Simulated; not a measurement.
This input for rocksalt-structured ZrS was spoiled on purpose:

```yaml
crystal:
  lattice:
    - [0.0, 2.614072776, 2.614072776]
    - [2.614072776, 0.0, 2.614072776]
    - [2.614072776, 2.614072776, 0.0]
  atoms:
    - { symbol: Zr, position: [0.5, 0.5, 0.5] }
    - { symbol: S, position: [0.0, 0.0, 0.0] }
basis:
  ecutwfc: 420
  ecutrho_ratio: 4
kpoints:
  mp_grid: { grid: [12, 12, 12] }
hamiltonian:
  xc: lda+u
scf:
  occupations: { method: gaussian, width: 0.05 }
  max_iter: 75
output:
  forces: true
  stress: true
magnetization:
  noncollinear: true
  spin_orbit: true
```

Launched as:
```sh
dft run input.yaml --threads 4 --pin off --max-ram 7168MiB --backend cpu --events-out ev --progress --plain --runs-dir out
```

What is wrong with it?

An unknown functional. Against the sound input: hamiltonian.xc: "pbe" → "lda+u" (the cap on iterations is only a precaution).

What the program printed:

```
Error: YAML parse error: error: line 15 column 7: hamiltonian.xc: unknown variant `lda+u`, expected one of `lda`, `lda-pw`, `pw92`, `pbe`, `pbesol`, `rpbe`, `revpbe`, `blyp`, `pbe0`, `revpbe0`, `b3lyp`, `b3lyp5`, `hse06`, `wpbeh`, `hiss`, `lc_wpbe`, `cam_b3lyp`, `hf`, `r2scan`, `r2scanh`, `r2scan0`, `r2scan50`
  --> <input>:15:7
   |
```

The input was refused before any iteration. Run time: 0.02 s on 4 threads of Arm Neoverse V2 (shared host), peak memory 0.021 GiB. The run before the change (PBE with spin–orbit coupling, 420 eV, 12×12×12 mesh) gave:

```tsv
run	P (GPa)	gap on the mesh (eV)	cell moment (μB)	largest force component (eV/Å)
sound	-0.1	metal	0.00 (no moment typed)	0.000
```

The compound is reported in the structure type of the start.
